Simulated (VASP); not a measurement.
Crystal: AlBSb2.

```
CELL_PARAMETERS angstrom
2.03518 1.17501 6.75557
-2.03518 1.17501 6.75557
0.00000 -2.35002 6.75557
ATOMIC_POSITIONS crystal
B 0.99852 0.99852 0.99852
Al 0.49931 0.49931 0.49931
Sb 0.36688 0.36688 0.36688
Sb 0.88528 0.88528 0.88528
```

The cell was built by a generator and needn't be a form met in nature.

The cell isn't the ideal one: biaxial_xy strain +1.0%.

Base run:

- Program: VASP 6.6.1
- Functional: r2SCAN
- Potentials or basis: VASP PAW PBE potentials, release 64 (B, Al, Sb)
- Cutoff: 520 eV
- k mesh: 8 × 8 × 8
- Occupations: fermi-dirac, width 0.02 eV
- Spin: no spin polarisation

Its results: band gap on the k mesh none (metal or under the smearing width); pressure -1.0 GPa; largest force 0.029 eV/Å.

Problem. The run is repeated on the same cell with these changes: functional from r2SCAN to PBE. What comes out?

Solution. Band gap on the k mesh none (metal or under the smearing width); pressure 0.2 GPa; largest force 0.118 eV/Å.

Caveats: the PAW data sets were made with another functional, which shifts forces and pressure a little (some runs).

Wall time of the runs with 4 atoms in the input: PBE single point, 4.1 min; r2SCAN single point, 12 min. They ran on one MPI rank of Intel Xeon Platinum 8488C (Sapphire Rapids). Launch command: `mpirun -np 1 vasp_std > vasp.out`. The times give a sense of scale, and aren't a controlled comparison. The hosts were shared with other jobs, which can slow a run.
